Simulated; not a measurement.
## Computed properties of Al₄AsN₃ (ordering on zincblende)

All numbers come from a plane-wave code. Simulation only: non-magnetic, and no claim that this is the phase found in nature.

The cell is Al₄AsN₃, ordered on the zincblende lattice (Amm2) with 8 atoms a cell; cell and atoms were relaxed with r2SCAN. The symmetry is Amm2 (No. 38, orthorhombic); a = 3.229 Å, b = 6.737 Å, c = 9.527 Å in the conventional setting, 12.95 Å³ an atom. Around N lie 4 Al at 1.97–2.01 Å; around N lie 4 Al at 1.88–2.08 Å; around As lie 4 Al at 2.28–2.29 Å; around Al lie 4 N at 2.01–2.08 Å; around Al lie 3 N at 1.93–1.97 Å and 1 As at 2.28 Å; around Al lie 2 N at 1.88 Å and 2 As at 2.29 Å.

Relaxed lattice by functional, symmetry kept:
```
functional  k mesh  a (Å)  b (Å)  c (Å)  volume (Å³/atom)
       PBE   8×4×4  3.251  6.794  9.607             13.26
    r2SCAN   8×4×4  3.229  6.737  9.527             12.95
```

Gaps on the r2SCAN cell, each the least over its mesh and the special points:

| level | k mesh | gap (eV) | kind | edges | least direct gap (eV) |
| --- | --- | --- | --- | --- | --- |
| PBE | 8×6×6 | none (overlap 1.30) | – | – | – |
| PBE+SOC | 8×6×6 | none (overlap 1.29) | – | – | – |
| r2SCAN | 8×6×6 | none (overlap 1.14) | – | – | – |

All runs use a smearing of 0.02 eV.
Wave cutoffs: 420 eV, 500 eV (r2SCAN).
Points off the special ones are mesh points or PBE's searched band edges, reused at the other levels.

With r2SCAN the bands overlap by 1.14 eV (counted from 1, band 21 peaks at Γ–S (0.80 of the way from Γ) and band 22 bottoms out at T): no gap. PBE+SOC gives no gap: the lowest nominally empty band dips 1.29 eV below the top of the last filled one (its bottom at T, the top at Γ–S (0.80 of the way from Γ)), so the cell is a metal or semimetal at this level.

No level opens a gap, but no hybrid is among them, and semilocal functionals can close a real gap.

Only the levels marked +SOC include spin-orbit coupling.

Run times: 5 timed runs behind this (inputs of 8 atoms) took 4.3 to 19 s of wall time each (median 12 s), on 4 threads of AMD EPYC 9R45 (Zen 5). Among them: PBE band structure, 4.3 s; r2SCAN single point, 7.1 s; r2SCAN relaxation, 12 s; PBE relaxation, 13 s. Launch command: `dft run input.yaml --threads 4 --pin off --max-ram 6451MiB --backend cpu --events-out ev --progress --plain --runs-dir out`. Each time covers all that its run computed. The hosts were shared, so the times are rough. The program was a development build.
